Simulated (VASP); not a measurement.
# HfO₂: relaxation of the cell

HfO₂, P4_2/nmc (no. 137), 6 atoms in the cell. AM05; PAW potentials Hf_sv_GW, O_GW (PBE set).

What the run is for: choice of potentials; Relaxation passes: 2.

## Input

INCAR.step1:
```
SYSTEM = HfO2
ALGO     = Normal         ! electronic algorithm
EDIFF    = 1E-7           ! SCF threshold, eV
EDIFFG   = -0.005         ! ionic threshold
EFERMI   = MIDGAP       
ENCUT    = 630            ! plane-wave cutoff, eV
GGA      = AM             ! functional
GGA_COMPAT= .FALSE.      
IBRION   = 2              ! ionic algorithm
ISIF     = 3              ! what is computed and relaxed
ISMEAR   = 0              ! smearing method
LASPH    = .TRUE.         ! aspherical terms in the spheres
LCHARG   = .FALSE.        ! write CHGCAR
LREAL    = .FALSE.        ! projectors in reciprocal space
LWAVE    = .FALSE.        ! write WAVECAR
NELM     = 120            ! most SCF steps
NELMIN   = 4            
NSW      = 60             ! ionic steps
PREC     = Accurate       ! precision mode
SIGMA    = 0.03           ! smearing width, eV
```

INCAR.step3, as INCAR.step1 but for:
```
- EDIFFG = -0.005
- IBRION = 2
- ISIF = 3
- NELMIN = 4
- NSW = 60
+ ISIF = 2
```

KPOINTS:
```
k-points
0
Gamma
  6 6 5
```

POSCAR.step1:
```
HfO2
1.0
    3.5580193300      0.0000000000      0.0000000000
    0.0000000000      3.5580193300      0.0000000000
    0.0000000000      0.0000000000      5.1718612100
Hf O
2 4
Direct
    0.0000000000      0.0000000000      0.0000000000
    0.5000000000      0.5000000000      0.5000000000
    0.0000000000      0.5000000000      0.1972078800
    0.5000000000      0.0000000000      0.3027921200
    0.5000000000      0.0000000000      0.8027921200
    0.0000000000      0.5000000000      0.6972078800
```

Commands (each step's output is kept before the next begins):
```
cat potpaw_PBE.64/Hf_sv_GW/POTCAR potpaw_PBE.64/O_GW/POTCAR > POTCAR
cp INCAR.step1 INCAR
cp POSCAR.step1 POSCAR
mpirun -np 1 vasp_std > vasp.out
cp CONTCAR POSCAR
mpirun -np 1 vasp_std > vasp.out
cp CONTCAR POSCAR
cp INCAR.step3 INCAR
mpirun -np 1 vasp_std > vasp.out
```

## Result

- Volume (A^3): 65.523
- Pressure left (GPa): -0.03
- Ionic steps: 10
- SCF steps in all: 114

Ionic steps (each pass sets up its plane waves anew for its first cell):

| Pass | Step | Energy (eV) | Largest force (eV/A) | Volume (A^3/atom) | Pressure (GPa) | SCF steps |
|---|---|---|---|---|---|---|
| 1 | 1 | -67.45612 | 0.0902 | 10.9122 | 1.29 | 16 |
| 1 | 2 | -67.45431 | 0.0008 | 11.0514 | -2.28 | 10 |
| 1 | 3 | -67.45792 | 0.0525 | 10.9693 | -0.22 | 10 |
| 1 | 4 | -67.45856 | 0.0467 | 10.9598 | -0.17 | 10 |
| 1 | 5 | -67.45955 | 0.0286 | 10.9314 | 0.01 | 11 |
| 1 | 6 | -67.45992 | 0.0043 | 10.9252 | -0.01 | 8 |
| 1 | 7 | -67.45992 | 0.0061 | 10.9257 | -0.01 | 5 |
| 1 | 8 | -67.45996 | 0.0020 | 10.9231 | -0.02 | 6 |
| 1 | 9 | -67.45997 | 0.0020 | 10.9205 | -0.03 | 6 |
| 2 | 10 | -67.45999 | 0.0019 | 10.9205 | -0.03 | 16 |

The volume after each pass is 10.9205, 10.9205 A^3/atom.

VASP 6.6.1 took 624 s on 1 core (Intel Xeon Platinum 8259CL @ 2.50GHz (Skylake/Cascade Lake)), a shared host.
